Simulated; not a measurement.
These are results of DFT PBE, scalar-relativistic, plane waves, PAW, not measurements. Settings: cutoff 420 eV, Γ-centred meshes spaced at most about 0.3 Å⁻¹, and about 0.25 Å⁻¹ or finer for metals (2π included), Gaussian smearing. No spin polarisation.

Each guess is relaxed in cell and atoms at zero pressure, on a coarse mesh first where it starts far from rest and then on a converged one. The steps can't lower the symmetry of the start, but it can rise. Energies are static (0 K, no zero-point motion).

Two unrelaxed guesses for Ga4AsN3:

A.

```
CELL_PARAMETERS angstrom
3.57213 0.00000 0.00000
0.00000 3.57213 0.00000
0.00000 0.00000 10.10351
ATOMIC_POSITIONS crystal
Ga 0.50000 0.00000 0.87500
Ga 0.00000 0.50000 0.12500
Ga 0.50000 0.00000 0.37500
Ga 0.00000 0.50000 0.62500
As 0.00000 0.00000 0.50000
N 0.00000 0.00000 0.00000
N 0.50000 0.50000 0.25000
N 0.50000 0.50000 0.75000
```

B.

```
CELL_PARAMETERS angstrom
5.05176 0.00000 0.00000
0.00000 5.05176 0.00000
0.00000 0.00000 5.05176
ATOMIC_POSITIONS crystal
Ga 0.25000 0.75000 0.25000
Ga 0.25000 0.25000 0.75000
Ga 0.75000 0.75000 0.75000
Ga 0.75000 0.25000 0.25000
As 0.00000 0.00000 0.00000
N 0.00000 0.50000 0.50000
N 0.50000 0.50000 0.00000
N 0.50000 0.00000 0.50000
```

Question: Where do they end, and which end is lower?

Answer: A ends lower, by 63 meV/atom. A: P-4m2 at 16.1 Å³/atom → P-4m2 at 14.2 Å³/atom; B: P-43m at 16.1 Å³/atom → P-43m at 14.3 Å³/atom. Counting As or N atoms around Ga (for each partner element, those within 1.25 times its shortest distance or 1.15 times the sum of covalent radii, where it is the nearest in units of that sum or under 1.3), the end of A and the end of B both have Ga 4. End of A. Conventional cell: a = 3.424 Å, c = 9.706 Å. Ga on its first site has 4 N at 2.01–2.02 Å; around As lie 4 Ga at 2.38 Å; N on a site of symmetry -4m2 is surrounded by 4 Ga at 2.01 Å; 2 more sites not described. End of B. Conventional cell: a = 4.860 Å. Ga is surrounded by 3 N at 2.05 Å and 1 As at 2.30 Å; As has 4 Ga at 2.30 Å; around N lie 4 Ga at 2.05 Å.

Ends held by symmetry can be saddle points.
